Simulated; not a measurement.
All numbers below come from DFT PBE, scalar-relativistic, plane waves, PAW. All cells share a 420 eV cutoff and Γ-centred k meshes spaced at most about 0.3 Å⁻¹ (2π included). No spin polarisation in the final relaxations.

All energies are static (0 K, no zero-point motion).

Two forms of Al2GaSb3 were relaxed alike.

A.

```
Al Ga Sb
1.0
    -2.19996    2.19996    9.32994
     2.19996   -2.19996    9.32994
     2.19996    2.19996   -9.32994
Al Ga Sb
2 1 3
Direct
  0.66647 0.66647 0.00000
  0.33353 0.33353 0.00000
  0.00000 0.00000 0.00000
  0.25000 0.75000 0.50000
  0.91677 0.41677 0.50000
  0.58323 0.08323 0.50000
```

B.

```
Al Ga Sb
1.0
     4.39966    0.00000    0.00000
    -2.19983    3.81022    0.00000
     0.00000    0.00000   10.77468
Al Ga Sb
2 1 3
Cartesian
  2.1998 1.2701 3.5902
  0.0000 2.5401 7.1887
  0.0000 0.0000 10.7725
  2.1998 1.2701 0.8952
  0.0000 2.5401 4.4893
  0.0000 0.0000 8.0818
```

Question: Which arrangement of the elements on these sites is preferred, and by what margin?

Answer: They are level within the accuracy (under 1 meV/atom apart). The two share one framework of sites and differ in which element sits where. A has Al and Ga ordered on zinc blende sites, space group I-4m2 (No. 119), 30.1 Å³/atom and a gap of 0.60 eV on its mesh; B has Al and Ga ordered on zinc blende sites, space group P3m1 (No. 156), 30.1 Å³/atom and a gap of 0.39 eV. Counting Sb atoms around Al and Ga (those within 1.25 times the shortest such distance or 1.15 times the sum of covalent radii), A and B both have Al 4, Ga 4. In A, Al is surrounded by 4 Sb at 2.69–2.70 Å; around Ga lie 4 Sb at 2.69 Å; Sb on a site of symmetry -4m2 has 4 Al at 2.70 Å; 1 more site not described. In B, around Al on its first site lie 4 Sb at 2.69 Å; around Ga lie 4 Sb at 2.69 Å; Sb on its first site is surrounded by 3 Ga at 2.69 Å and 1 Al at 2.69 Å; 3 more sites not described. Both come from invented guesses.

Spin–orbit coupling, which can matter for Sb, is left out. Kohn–Sham gaps at this level usually fall short of measured ones. The missing spin–orbit coupling can work the other way here. Cells relaxed within their symmetry can be saddle points.

Of two of the runs behind this (PBE cell relaxation; inputs of 6 atoms), the shorter took 91 s of wall time and the longer 3.8 min, on one thread of Intel Xeon 6975P-C (Granite Rapids). Launch command: `dft run input.yaml --threads 1 --pin off --max-ram 2560MiB --backend cpu --events-out ev --progress --plain --runs-dir out`. The hosts were shared, and the program was a development build.
